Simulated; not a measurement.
LuNi$_{2}$: input and output

The input, for the program (plane waves, PAW):

```yaml
crystal:
  lattice:
    - [0.0, 3.527244, 3.527244]
    - [3.527244, 0.0, 3.527244]
    - [3.527244, 3.527244, 0.0]
  atoms:
    - { symbol: Lu, position: [0.0, 0.0, 0.0] }
    - { symbol: Lu, position: [0.25, 0.25, 0.25] }
    - { symbol: Ni, position: [0.625, 0.625, 0.625] }
    - { symbol: Ni, position: [0.125, 0.625, 0.625] }
    - { symbol: Ni, position: [0.625, 0.625, 0.125] }
    - { symbol: Ni, position: [0.625, 0.125, 0.625] }
  symmetry: { tolerance: 0.0003 }
kpoints:
  mp_grid: { grid: [8, 8, 8], shift: [0, 0, 0] }
  band_path:
    path:
      - [0.0, 0.0, 0.0]
      - [0.5, 0.0, 0.5]
      - [0.625, 0.25, 0.625]
      - [0.375, 0.375, 0.75]
      - [0.0, 0.0, 0.0]
      - [0.5, 0.5, 0.5]
      - [0.5, 0.25, 0.75]
      - [0.5, 0.0, 0.5]
    npoints: 8
magnetization:
  spin_polarized: false
scf:
  occupations: { method: gaussian, width: 0.2439 }
  lower_state_search: "off"
  max_iter: 200
hamiltonian:
  pseudopotentials: { kind: paw }
  xc: pbe
basis:
  ecutwfc: 420
  fft_grid_basis: typed
output:
  forces: true
  stress: true
  eigenvalues: true
  bader: true
  populations: true
  elf: true
  write_potential: true
  volumetric_format: npy
  dos:
    e_range: [-12, 8]
    de: 0.05
    projected: { site_lists: { Lu: [Lu], Ni: [Ni] } }
checkpoint:
  read: saved_state
```

The saved state is an earlier solution for the same cell, perhaps on another mesh. 

Output (shortened):

```
SCF iter   1: F=—  Δρ=1.42e-3  dr2=6.59e-4
SCF iter   2: F=—  Δρ=7.42e-4  dr2=2.14e-4
SCF iter   3: F=—  Δρ=2.61e-4  dr2=5.02e-5
SCF iter   4: F=—  Δρ=1.23e-4  dr2=8.12e-6
SCF iter   5: F=—  Δρ=4.65e-5  dr2=1.62e-6
SCF iter   6: F=—  Δρ=1.74e-5  dr2=4.20e-7
SCF iter   7: F=-52826.7250 eV  Δρ=4.66e-6  dr2=2.80e-8
Free energy (F): -52826.7250 eV
Harris-Foulkes:  -52826.7250 eV  (|F-HF|=6.23e-8)
Internal energy: -52826.6024 eV  (E = F + TS)
E sigma→0 (E₀):  -52826.6637 eV
Entropy (-TS):   -0.1226 eV (-20.427 meV/atom)
Fermi energy:    18.3207 eV
--- Per-component energies (eV) ---
  E_band       = -880.9031
  E_kinetic    = 1978.9069
  E_local      = -25952.9604  (includes V_loc(G=0)·N_el)
  E_nonlocal   = 3690.3079
  E_hartree    = 10881.5014
  E_xc         = -780.5371
  E_vxc        = -960.5716  (∫ρ·V_xc dr)
  E_paw        = -21268.1257  (= ΣΔE_a)
  E_vpaw       = -1399.5941  (= ΣTr[D̂ρ^β])
  E_aug_tail   = 0.0023  (compensation charges beyond the density's cutoff)
  E_ewald      = -21375.6978
  E_smearing   = -0.1226  (= −TS)
--- Stress (GPa, compression-positive) ---
        1.8526       0.0000       0.0000
        0.0000       1.8526       0.0000
        0.0000       0.0000       1.8526
  P = ⅓ Tr σ = 1.8526 GPa (18.526 kbar)
--- Löwdin populations: 6 sites ---
  site symbol       q [e]
     0     Lu     25.2386
     1     Lu     25.2386
     2     Ni     17.6692
     3     Ni     17.6692
     4     Ni     17.6692
     5     Ni     17.6692
  spilling = 0.0069 (of n_electrons = 122.0000)
--- Bader charges: 6 sites ---
  site symbol  charge [e]  shift [e]
     0     Lu      1.3359     0.0000
     1     Lu      1.3359     0.0000
     2     Ni     -0.6679     0.0000
     3     Ni     -0.6679     0.0000
     4     Ni     -0.6679     0.0000
     5     Ni     -0.6679     0.0000
```

Absolute energies hang on the potentials; compare differences alone.

Origin: a known structure type with other elements, at an estimated volume, so it need not be a known compound. Caveats: no spin polarisation, so a magnetic state may lie lower; wide smearing.

Time and hardware: the run behind this (6 atoms in its input) needed 30 s on one thread (processor not recorded). The program was a development build.
